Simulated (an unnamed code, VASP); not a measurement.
# ZrB2: VASP beside the unnamed code

```
CELL_PARAMETERS angstrom
0.00000 2.66545 4.39577
1.59724 0.00000 4.39577
1.59724 2.66545 0.00000
ATOMIC_POSITIONS crystal
Zr 0.50000 0.50000 0.50000
B 0.21411 0.21411 0.78589
B 0.78589 0.78589 0.21411
```

Alike in both runs: functional r2SCAN; k mesh 6 × 6 × 6; occupations gaussian, width 0.1 eV; no spin polarisation.

The unnamed code relaxed the structure, and its values are those at the end. VASP's run is a single point on that final structure, the one shown.

|  | VASP | unnamed code |
| --- | --- | --- |
| version | VASP 6.6.1 | unnamed code |
| potentials or method | VASP PAW PBE potentials, release 64 (Zr_sv, B) | scalar-relativistic, plane waves, PAW |
| plane-wave cutoff (eV) | 520 | 500 |
| valence electrons in the cell | 18 | 18 |

VASP gave:

- gap on the k mesh at the Fermi level (eV): none
- pressure (GPa): 0.1
- rms of the force components (eV/Å): 0.013

Which values does the unnamed code return?

gap on the k mesh at the Fermi level (eV): none; pressure (GPa): 0.1; rms of the force components (eV/Å): 0.011.

A gap of «none» marks a metal or a gap that the smearing closes.

Caveats: the k mesh is coarse (spacing up to 0.40 Å⁻¹), so the values aren't converged; the PAW data sets were made with another functional, which shifts forces and pressure a little (VASP).

Cost of the runs:

|  | VASP | unnamed code |
| --- | --- | --- |
| wall time | not given | 47 s |
| run on | 1 core | 1 thread |
| processor | Intel Xeon Platinum 8488C (Sapphire Rapids) | not recorded |
| launch command | `mpirun -np 1 vasp_std > vasp.out` | `dft run input.yaml --threads 1 --pin off --max-ram 2560MiB --backend cpu --events-out ev --progress --plain --runs-dir out` |

Each run was timed once on a host shared with other jobs, which can slow it. The unnamed code's time covers its whole relaxation, of 5 steps. The unnamed code was a development build.
